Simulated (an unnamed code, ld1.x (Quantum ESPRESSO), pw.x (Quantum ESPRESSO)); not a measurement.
From atom to crystal: TM potential for Pt

* Element: platinum
* Generator: ld1.x (Quantum ESPRESSO) 7.5
* Type: norm-conserving Troullier–Martins (Kleinman–Bylander form)
* Functional: PBE
* Relativity: scalar-relativistic
* Frozen core: [Xe] 4f14
* Valence charge: 10
* Reference configuration: 5d9 6s1 6p0
* Partial waves: 6p (bound, empty): rc 3.60 bohr; 5d (bound): rc 1.95 bohr; 6s (bound): rc 2.50 bohr
* Local potential: the s channel
* Core correction: none

Atomic tests: cutoffs needed: 40 Ry and 50 Ry (the cutoffs (Ry, on a coarse ladder) from which the occupation-weighted sum of valence levels, in a spherical-Bessel basis at the reference potential, stays within 10 and 1 mRy of its value at 400 Ry); ghost test: no extra level below or beside the all-electron valence levels (p, d, s, f tested) (spherical-Bessel basis up to 400 Ry, 20 bohr box); largest excitation error: -204 meV (all-electron minus pseudo) for 5d7 6s0 6p0, out of 7 test configurations.

Crystal test: diamond Pt in pw.x 7.5, no spin, 8³ k-points, Fermi–Dirac smearing 0.01 Ry, cutoffs 60/240 Ry. The reference is all-electron LAPW (unnamed code) with the same functional, mesh and smearing; V0 and B0 come from Birch–Murnaghan fits to the pressures at five volumes. Errors are pseudo minus all-electron; Δ is the rms difference of the E(V) curves that follow from these fits, minima aligned, over ±6 % about the mean V0. Mesh and smearing are coarse, so the numbers serve the comparison and aren't converged zero-temperature values; the lattice is a test structure that the element need not adopt.

```
V (Å³/atom)  P all-electron (GPa)  P pseudo (GPa)
     22.974                  6.61           13.24
     23.578                  3.04            8.98
     24.183                 -0.00            5.33
     24.788                 -2.58            2.21
     25.392                 -4.77           -0.45
```

All-electron: a0 = 5.784 Å (V0 = 24.18 Å³/atom), B0 = 111.9 GPa.

Pseudopotential: mean pressure error (GPa): +5.40; a0 (Å): 5.870; a0 error (%): +1.49; B0 error (%): -5.3; Δ (meV/atom): 26.3. The largest radius (3.60 bohr) exceeds half the bond length (2.37 bohr), so the spheres overlap, which is one possible source of error among others. This is a poor potential for the solid.

Problem. At the middle volume, how do free energy and pressure move when the wave cutoff is lowered (ecutrho kept at four times it)?

Solution.

```json
{"cutoff (Ry)": "27", "shift of F (meV/atom)": "+4288.3", "shift of P (GPa)": "-123.10"}
{"cutoff (Ry)": "36", "shift of F (meV/atom)": "+369.8", "shift of P (GPa)": "-18.03"}
{"cutoff (Ry)": "48", "shift of F (meV/atom)": "+3.7", "shift of P (GPa)": "-0.12"}
```

The run at the middle volume (29 k-points, 9 iterations) took about 20 s on one core of a shared host (Neoverse-V1, 32 threads, 247 GiB, load 12).
